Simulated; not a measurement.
# PdCl$_{2}$: from a first guess to the relaxed fluorite type

First guess:

```yaml
crystal:
  lattice:
    - [0.00000, 2.62155, 2.62155]
    - [2.62155, 0.00000, 2.62155]
    - [2.62155, 2.62155, 0.00000]
  atoms:
    - { symbol: Pd, position: [0.00000, 0.00000, 0.00000] }
    - { symbol: Cl, position: [0.25000, 0.25000, 0.25000] }
    - { symbol: Cl, position: [0.75000, 0.75000, 0.75000] }
```

Theory: DFT, PBE, PAW with the program's default frozen-core files, scalar-relativistic.

Cell and atoms relax within the symmetry of the start on a 13×13×13 k mesh with 0.08 eV Fermi–Dirac smearing.

The start is built from a prototype, known or not as a phase of this compound; the cutoff is 420 eV.

Spin polarisation is left out, and whether a magnetic state lies lower isn't shown here.

**Question.** What is the pressure of the first guess?

**Answer.** 122.2 GPa.

**Question.** What does it relax to?

**Answer.** a = 6.298 Å, b = 6.298 Å, c = 6.298 Å, α = 90.00°, β = 90.00°, γ = 90.00° (conventional cell), 20.82 Å³ per atom:
```
CELL_PARAMETERS angstrom
0.00000 3.14891 3.14891
3.14891 0.00000 3.14891
3.14891 3.14891 0.00000
ATOMIC_POSITIONS crystal
Pd 0.00000 0.00000 0.00000
Cl 0.25000 0.25000 0.25000
Cl 0.75000 0.75000 0.75000
```

**Question.** How much energy does the relaxation release?

**Answer.** 1980 meV/atom.

The run behind this (3 atoms in its input) took 42 s of wall time on one thread (processor not recorded). The program was a development build.
